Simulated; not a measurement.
Cu Kα1 powder pattern (kinematic, no thermal factors).
2θ (°) (relative intensity): 16.05 (14), 29.49 (31), 29.59 (26), 32.43 (35), 35.11 (100), 38.83 (3), 38.90 (4), 41.08 (26), 41.21 (29), 48.42 (12), 48.54 (21), 48.66 (9), 49.53 (4), 50.50 (34), 53.40 (3), 59.52 (5), 59.57 (5), 59.62 (4), 59.68 (3), 61.21 (12), 61.41 (9), 62.00 (2), 62.16 (4), 62.31 (3), 66.95 (5), 67.05 (6), 67.15 (7), 67.25 (7), 73.29 (2), 73.34 (11), 73.53 (10), 73.58 (3), 74.21 (5), 74.21 (5), 81.76 (2), 81.90 (1), 83.15 (3), 83.33 (4), 83.51 (2), 84.83 (15), 87.16 (1), 88.42 (2), 88.69 (4)

The pattern is computed from a structure relaxed with DFT PBE, scalar-relativistic, plane waves, PAW. No spin polarisation. Its elements are S, Zr.

Q: Give the structure.

A: ZrS.
Space group C2/m (No. 12). a = 5.107 Å, b = 5.107 Å, c = 5.517 Å, α = 90.00°, β = 90.27°, γ = 90.00°
```
atom  site  symmetry       x       y       z
  Zr    4i         m  0.2594  0.0000  0.3117
   S    4i         m  0.7572  0.0000  0.2039
```

A pattern alone doesn't exclude other cells with like lines; this is the one computed.

The cell was found from a structure generator's guess, not taken from experiment.

Wall times with 4 atoms in the input, where recorded: PBE single point, 2.3 min; PBE cell relaxation, 3.6 min. They ran on one thread of Arm Neoverse V2. The times give a sense of scale, and aren't a controlled comparison. The hosts were shared, and the program was a development build.
